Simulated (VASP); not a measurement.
# ZrN in VASP: further runs

One slab, ZrN, is run at these levels: PBE; tasks: single point, relaxation of the atoms.

Program: VASP 6.6.1. These are calculated values, not measurements. Logs are shortened: lines on timing, memory, paths and dates and some standing lists are left out, and cuts for length are marked.

**1. The structure**

The cell holds a slab with vacuum, 4 atoms: a = 3.249 Å, b = 3.249 Å, c = 16.298 Å, α = 90.00°, β = 90.00°, γ = 90.00°.

The cell was built by a generator and needn't be a form met in nature.

**2. Single point, PBE**

File INCAR:

```
PREC = Accurate
ENCUT = 520
EDIFF = 1E-6
ISMEAR = 1
SIGMA = 0.1
LREAL = False
LASPH = True
NELM = 100
ALGO = Normal
ISIF = 2
LWAVE = False
LCHARG = True
LDIPOL = True
IDIPOL = 3
DIPOL = 0.5 0.5 0.500
GGA = PE
LELF = True
LVHAR = True
LVACPOTAV = True
NBANDS = 25
```

File KPOINTS:

```
Automatic mesh
0
Gamma
  12 12 1
```

File POSCAR:

```
ZrN
1.0
    3.2492474845      0.0000000000      0.0000000000
    0.0000000000      3.2492474845      0.0000000000
    0.0000000000      0.0000000000     16.2975649459
Zr N
2 2
Direct
    0.0000000000      0.0000000000      0.4347549931
    0.5000000000      0.5000000000      0.5652450071
    0.5000000000      0.5000000000      0.4282723161
    0.0000000000      0.0000000000      0.5717276837
```

Potentials or basis: VASP PAW PBE potentials, release 64 (Zr_sv, N).

Started as:

```bash
$ cat potpaw_PBE.64/Zr_sv/POTCAR potpaw_PBE.64/N/POTCAR > POTCAR
$ mpirun -np 1 vasp_std > vasp.out
```

OUTCAR:

```text
PREC = Accurate
   ENCUT = 520
   EDIFF = 1E-6
   ISMEAR = 1
   LREAL = False
   LASPH = True
   NELM = 100
   ISIF = 2
   GGA = PE

 ion  position               nearest neighbor table
   1  0.000  0.000  0.435-   4 2.23   3 2.30   3 2.30   3 2.30   3 2.30   2 3.13   2 3.13   2 3.13
                             2 3.13
   2  0.500  0.500  0.565-   3 2.23   4 2.30   4 2.30   4 2.30   4 2.30   1 3.13   1 3.13   1 3.13
                             1 3.13
   3  0.500  0.500  0.428-   2 2.23   1 2.30   1 2.30   1 2.30   1 2.30
   4  0.000  0.000  0.572-   1 2.23   2 2.30   2 2.30   2 2.30   2 2.30

  LATTYP: Found a simple tetragonal cell.
 ALAT       =     3.2492474845
 C/A-ratio  =     5.0157967418

  Lattice vectors:

 A1 = (   3.2492474845,   0.0000000000,   0.0000000000)
 A2 = (   0.0000000000,   3.2492474845,   0.0000000000)
 A3 = (   0.0000000000,   0.0000000000,  16.2975649459)

Analysis of symmetry for initial positions (statically):
=====================================================================
 Subroutine PRICEL returns:
 Original cell was already a primitive cell.

 Routine SETGRP: Setting up the symmetry group for a
 simple tetragonal supercell.

 Subroutine GETGRP returns: Found 16 space group operations
 (whereof  8 operations were pure point group operations)
 out of a pool of 16 trial point group operations.

The static configuration has the point symmetry C_4v.
 The point group associated with its full space group is D_4h.

Analysis of symmetry for dynamics (positions and initial velocities):
=====================================================================
 Subroutine PRICEL returns:
 Original cell was already a primitive cell.

 Routine SETGRP: Setting up the symmetry group for a
 simple tetragonal supercell.

 Subroutine GETGRP returns: Found 16 space group operations
 (whereof  8 operations were pure point group operations)
 out of a pool of 16 trial point group operations.

The dynamic configuration has the point symmetry C_4v.
 The point group associated with its full space group is D_4h.

 Subroutine INISYM returns: Found 16 space group operations
 (whereof  8 operations are pure point group operations),
 and found     1 'primitive' translations

----------------------------------------------------------------------------------------

                                     Primitive cell

  volume of cell :     172.0633

  direct lattice vectors                    reciprocal lattice vectors
     3.249247485  0.000000000  0.000000000     0.307763568  0.000000000  0.000000000
     0.000000000  3.249247485  0.000000000     0.000000000  0.307763568  0.000000000
     0.000000000  0.000000000 16.297564946     0.000000000  0.000000000  0.061358860

  length of vectors
     3.249247485  3.249247485 16.297564946     0.307763568  0.307763568  0.061358860

  position of ions in fractional coordinates (direct lattice)
     0.000000000  0.000000000  0.434754993
     0.500000000  0.500000000  0.565245007
     0.500000000  0.500000000  0.428272316
     0.000000000  0.000000000  0.571727684

  ion indices of the primitive-cell ions
   primitive index   ion index
                 1           1
                 2           2
                 3           3
                 4           4

----------------------------------------------------------------------------------------

 KPOINTS: Automatic mesh

Automatic generation of k-mesh.
 Grid dimensions read from file:
 generate k-points for:   12   12    1

 Generating k-lattice:

  Cartesian coordinates                     Fractional coordinates (reciprocal lattice)
     0.025646964  0.000000000  0.000000000     0.083333333  0.000000000  0.000000000
     0.000000000  0.025646964  0.000000000     0.000000000  0.083333333  0.000000000
     0.000000000  0.000000000  0.061358860     0.000000000  0.000000000  1.000000000

  Length of vectors
     0.025646964  0.025646964  0.061358860

  Shift w.r.t. Gamma in fractional coordinates (k-lattice)
     0.000000000  0.000000000  0.000000000

 Subroutine IBZKPT returns following result:
 ===========================================

 Found     28 irreducible k-points:

 Following reciprocal coordinates:
            Coordinates               Weight
  0.000000  0.000000  0.000000      1.000000
  0.083333  0.000000  0.000000      4.000000
  0.166667  0.000000  0.000000      4.000000
  0.250000  0.000000  0.000000      4.000000
  0.333333  0.000000  0.000000      4.000000
  0.416667  0.000000  0.000000      4.000000
[... 16 lines left out ...]
  0.333333  0.333333  0.000000      4.000000
  0.416667  0.333333  0.000000      8.000000
 [... further k-points ...]
   k-points           NKPTS =     28   k-points in BZ     NKDIM =     28   number of bands    NBANDS=     25
   number of dos      NEDOS =    301   number of ions     NIONS =      4
   total plane-waves  NPLWV =  72576
   dimension x,y,z NGX =    24 NGY =   24 NGZ =  126
   dimension x,y,z NGXF=    48 NGYF=   48 NGZF=  252
   ions per type =               2   2
   NGX,Y,Z   is equivalent  to a cutoff of  12.28, 12.28, 12.85 a.u.
   NGXF,Y,Z  is equivalent  to a cutoff of  24.56, 24.56, 25.71 a.u.
 SYSTEM =  unknown system
   PREC   = accura    normal or accurate (medium, high low for compatibility)
   ISTART =      0    job   : 0-new  1-cont  2-samecut
   ICHARG =      2    charge: 1-file 2-atom 10-const
   ISPIN  =      1    spin polarized calculation?
   LNONCOLLINEAR =      F non collinear calculations
   LSORBIT =      F    spin-orbit coupling
   LASPH  =      T    aspherical Exc in radial PAW
   ENCUT  =  520.0 eV  38.22 Ry    6.18 a.u.   6.04  6.04 30.30*2*pi/ulx,y,z
   NELM   =    100;   NELMIN=  2; NELMDL= -5     # of ELM steps
   EDIFF  = 0.1E-05   stopping-criterion for ELM
[... 8 lines left out ...]
   TEBEG  =    0.0;   TEEND  =   0.0 temperature during run
   PSTRESS=    0.0 pullay stress
   NELECT =      34.0000    total number of electrons
   NUPDOWN=      -1.0000    fix difference up-down
   EMIN   =  10.00;   EMAX   =-10.00  energy-range for DOS
   EFERMI =   0.00;   METHOD = LEGACY
   ISMEAR =     1;   SIGMA  =   0.10  broadening in eV -4-tet -1-fermi 0-gaus
   EFERMI_NEDOS =   21; number of points for ismear=-14 and -15
   IALGO  =     38    algorithm
   IMIX   =      4    mixing-type and parameters
     AMIX     =   0.40;   BMIX     =  1.00
     AMIX_MAG =   1.60;   BMIX_MAG =  1.00
  volume/ion in A,a.u.               =      43.02       290.29
  Fermi-wavevector in a.u.,A,eV,Ry     =   0.953539  1.801927 12.370910  0.909236
  Thomas-Fermi vector in A             =   2.082203
   LORBIT       =      0    0 simple, 1 ext, 2 COOP (PROOUT), +10 PAW based schemes
   GGA     = PE    functional components
   LHFCALC =     F    Hartree Fock is set to
   AEXX    =    0.0000 exact exchange contribution
   IVDW    =     0    specifies the selected vdW correction
   LEPSILON=     F    determine dielectric tensor
   LRPA    =     F    only Hartree local field effects (RPA)
 non-spin polarized calculation
 Methfessel and Paxton  Order N= 1 SIGMA  =   0.10
  energy-cutoff  :      520.00
  volume of cell :      172.06
 maximum number of plane-waves:      4684
   NGX = 13   NGY = 13   NGZ = 61

 dipolmoment           0.000000      0.000000     -0.000000 electrons x Angstroem

 number of electron      34.0000000 magnetization

 dipolmoment           0.000000      0.000000      0.000000 electrons x Angstroem

 Free energy of the ion-electron system (eV)
  ---------------------------------------------------
  ext. energy  EPLUGINS =         0.00000000
  ---------------------------------------------------
  free energy    TOTEN  =       -38.87924980 eV

  energy without entropy =      -38.87907295  energy(sigma->0) =      -38.87919085

 E-fermi :   1.5581     XC(G=0):  -4.7140

 val. band max:        1.5496738272   @ k =   0.4167   0.1667   0.0000
 cond. band min:       1.6004542132   @ k =   0.2500   0.0833   0.0000
 fundamental gap:      0.0507803861
 Fermi energy:         1.5580861205

 k-point     1 :       0.0000    0.0000    0.0000
  band No.  band energies     occupation
      1     -48.0460      2.00000
      2     -47.9105      2.00000
      3     -26.4942      2.00000
      4     -25.9567      2.00000
      5     -25.9297      2.00000
      6     -25.9297      2.00000
[... 17 lines left out ...]
     24       3.6857      0.00000
     25       4.4966      0.00000

 k-point     2 :       0.0833    0.0000    0.0000
  band No.  band energies     occupation
      1     -48.0408      2.00000
      2     -47.9097      2.00000
      3     -26.4912      2.00000
      4     -26.0527      2.00000
      5     -25.9203      2.00000
      6     -25.8759      2.00000
[... 17 lines left out ...]
     24       3.9546      0.00000
     25       4.6975      0.00000

 k-point     3 :       0.1667    0.0000    0.0000
  band No.  band energies     occupation
      1     -48.0259      2.00000
      2     -47.9082      2.00000
      3     -26.4880      2.00000
      4     -26.1965      2.00000
      5     -25.8937      2.00000
      6     -25.8469      2.00000
[... 17 lines left out ...]
     24       4.8536      0.00000
     25       5.2673      0.00000

 k-point     4 :       0.2500    0.0000    0.0000
  band No.  band energies     occupation
      1     -48.0040      2.00000
      2     -47.9077      2.00000
      3     -26.5014      2.00000
      4     -26.3547      2.00000
      5     -25.9048      2.00000
      6     -25.8541      2.00000
[... 17 lines left out ...]
     24       5.0331      0.00000
     25       5.1225      0.00000
[... 477 lines left out ...]
 k-point    22 :       0.5000    0.2500    0.0000
  band No.  band energies     occupation
      1     -47.9118      2.00000
      2     -47.9118      2.00000
      3     -26.5088      2.00000
      4     -26.5088      2.00000
      5     -26.0520      2.00000
      6     -26.0520      2.00000
[... 17 lines left out ...]
     24       5.3932      0.00000
     25       7.0076      0.00000

 k-point    23 :       0.3333    0.3333    0.0000
  band No.  band energies     occupation
      1     -47.9291      2.00000
      2     -47.8947      2.00000
      3     -26.4601      2.00000
      4     -26.3176      2.00000
      5     -26.2676      2.00000
      6     -26.0438      2.00000
[... 17 lines left out ...]
     24       5.3422      0.00000
     25       5.4941      0.00000

 k-point    24 :       0.4167    0.3333    0.0000
  band No.  band energies     occupation
      1     -47.9128      2.00000
      2     -47.8950      2.00000
      3     -26.4640      2.00000
      4     -26.4056      2.00000
      5     -26.1973      2.00000
      6     -26.0763      2.00000
[... 17 lines left out ...]
     24       5.7166      0.00000
     25       6.0406      0.00000

 [... further k-points ...]

------------------------ aborting loop because EDIFF is reached ----------------------------------------

  FORCE on cell =-STRESS in cart. coord.  units (eV):
  Direction    XX          YY          ZZ          XY          YZ          ZX
  --------------------------------------------------------------------------------------
  -------------------------------------------------------------------------------------
  Total       -5.0097372     -5.0097372      0.0081167      0.0000000     -0.0000000      0.0000000
  in kB      -46.6484508    -46.6484508      0.0755790      0.0000000     -0.0000000      0.0000000
  external PRESSURE =     -31.0737742 kB  Pullay stress =       0.0000000 kB

 VOLUME and BASIS-vectors are now :
 -----------------------------------------------------------------------------
  energy-cutoff  :      520.00
  volume of cell :      172.06
      direct lattice vectors                 reciprocal lattice vectors
     3.249247485  0.000000000  0.000000000     0.307763568  0.000000000  0.000000000
     0.000000000  3.249247485  0.000000000     0.000000000  0.307763568  0.000000000
     0.000000000  0.000000000 16.297564946     0.000000000  0.000000000  0.061358860

 POSITION                                       TOTAL-FORCE (eV/Angst)
 -----------------------------------------------------------------------------------
      0.00000      0.00000      7.08545         0.000000     -0.000000     -0.012182
      1.62462      1.62462      9.21212         0.000000     -0.000000      0.012182
      1.62462      1.62462      6.97980         0.000000      0.000000     -0.012356
      0.00000      0.00000      9.31777         0.000000      0.000000      0.012356
 -----------------------------------------------------------------------------------
    total drift:                                0.000000      0.000000      0.000008

  FREE ENERGIE OF THE ION-ELECTRON SYSTEM (eV)
  ---------------------------------------------------
  free  energy   TOTEN  =       -38.8792497992 eV

  energy  without entropy=      -38.8790729490  energy(sigma->0) =      -38.87919085

 vacuum level on the upper side and lower side of the slab         4.066         4.066
```

Run time: 62 s. Hardware: 1 thread of Intel Xeon Platinum 8559C (Emerald Rapids), shared host; peak memory 0.3 GiB.

Results:

```
Free energy                     : -38.8792 eV
Largest force                   : 0.012 eV/Å
Band gap on the k mesh          : none (metal or under the smearing width)
Work function of the upper face : 2.51 eV
Work function of the lower face : 2.51 eV
```

Forces on the atoms (eV/Å):
```
Zr   0.000  0.000 -0.012
Zr   0.000  0.000  0.012
N    0.000  0.000 -0.012
N    0.000  0.000  0.012
```

Levels at points of the mesh, in eV from the Fermi level:
```csv
k point,band 13,band 14,band 15,band 16,band 17,band 18,band 19,band 20,band 21,band 22
"(0.00, 0.00, 0.00)",-2.79,-2.65,-2.65,-2.52,-2.52,-0.81,-0.23,0.88,0.88,1.34
"(0.50, 0.00, 0.00)",-5.02,-5.02,-4.50,-4.50,1.43,1.43,2.49,2.49,2.91,2.91
"(0.50, 0.50, 0.00)",-3.47,-3.47,-3.36,-3.36,-1.65,-1.65,2.66,2.66,3.21,3.21
```

**3. Relaxation of the atoms, PBE**

File INCAR:

```
SYSTEM = ZrN
PREC = Accurate ; ENCUT = 520
EDIFF = 1E-6 ; ISMEAR = 1
SIGMA = 0.1 ; LREAL = .False.
LASPH = .True. ; NELM = 100
ALGO = Normal ; ISIF = 2
LWAVE = .False. ; LCHARG = .False.
LDIPOL = .True. ; IDIPOL = 3
DIPOL = 0.5 0.5 0.500 ; GGA = PE
IBRION = 2 ; NSW = 80
EDIFFG = -0.01
```

File KPOINTS:

```
regular mesh
0
Gamma
  12 12 1
  0 0 0
```

File POSCAR:

```
ZrN
1.0
    3.2492474845      0.0000000000      0.0000000000
    0.0000000000      3.2492474845      0.0000000000
    0.0000000000      0.0000000000     16.2975649459
Zr N
2 2
Direct
    0.0000000000      0.0000000000      0.4295120175
    0.5000000000      0.5000000000      0.5704879825
    0.5000000000      0.5000000000      0.4295120175
    0.0000000000      0.0000000000      0.5704879825
```

Potentials or basis: VASP PAW PBE potentials, release 64 (Zr_sv, N).

Started as:

```bash
$ cat potpaw_PBE.64/Zr_sv/POTCAR potpaw_PBE.64/N/POTCAR > POTCAR
$ mpirun -np 1 vasp_std > vasp.out
```

It took 2.9 min on 1 thread of Intel Xeon Platinum 8559C (Emerald Rapids), shared host; peak memory 0.31 GiB.

The run converged. Its results:

| Item | Value |
| --- | --- |
| Free energy | -38.8793 eV |
| Energy gained by relaxing | 27.4 meV/atom |
| Ionic steps | 9 |
| Largest force after relaxing | 0.009 eV/Å |
| Band gap on the k mesh | none (metal or under the smearing width) |

Forces in eV/Å, atoms in the order of the input:
```
Zr   0.000  0.000 -0.009
Zr   0.000  0.000  0.009
N    0.000  0.000 -0.003
N    0.000  0.000  0.003
```

The path:
| step | energy change (eV) | largest force (eV/Å) | pressure (GPa) |
| --- | --- | --- | --- |
| 1 | 0.0000 | 1.2448 | -4.58 |
| 2 | -0.0996 | 0.3630 | -3.46 |
| 3 | -0.1078 | 0.0940 | -3.01 |
| 4 | -0.1079 | 0.0986 | -2.97 |
| 5 | -0.1087 | 0.0673 | -3.02 |
| 6 | -0.1096 | 0.0264 | -3.15 |
| 7 | -0.1096 | 0.0309 | -3.17 |
| 8 | -0.1096 | 0.0294 | -3.17 |
| 9 | -0.1096 | 0.0091 | -3.13 |

Final structure:
```cif
data_structure
_symmetry_space_group_name_H-M 'P 1'
_symmetry_Int_Tables_number 1
_cell_length_a 3.2492
_cell_length_b 3.2492
_cell_length_c 16.2976
_cell_angle_alpha 90.000
_cell_angle_beta 90.000
_cell_angle_gamma 90.000
_cell_volume 172.06
loop_
_atom_site_label
_atom_site_type_symbol
_atom_site_fract_x
_atom_site_fract_y
_atom_site_fract_z
_atom_site_occupancy
Zr1 Zr 0.00000 0.00000 0.43476 1
Zr2 Zr 0.50000 0.50000 0.56524 1
N1 N 0.50000 0.50000 0.42814 1
N2 N 0.00000 0.00000 0.57186 1
```

Levels at points of the mesh, in eV from the Fermi level:
| k point | band 14 | band 15 | band 16 | band 17 | band 18 | band 19 | band 20 | band 21 |
| --- | --- | --- | --- | --- | --- | --- | --- | --- |
| (0.00, 0.00, 0.00) | -2.64 | -2.64 | -2.52 | -2.52 | -0.81 | -0.23 | 0.88 | 0.88 |
| (0.50, 0.00, 0.00) | -5.02 | -4.49 | -4.49 | 1.43 | 1.43 | 2.49 | 2.49 | 2.91 |
| (0.50, 0.50, 0.00) | -3.47 | -3.35 | -3.35 | -1.65 | -1.65 | 2.67 | 2.67 | 3.21 |
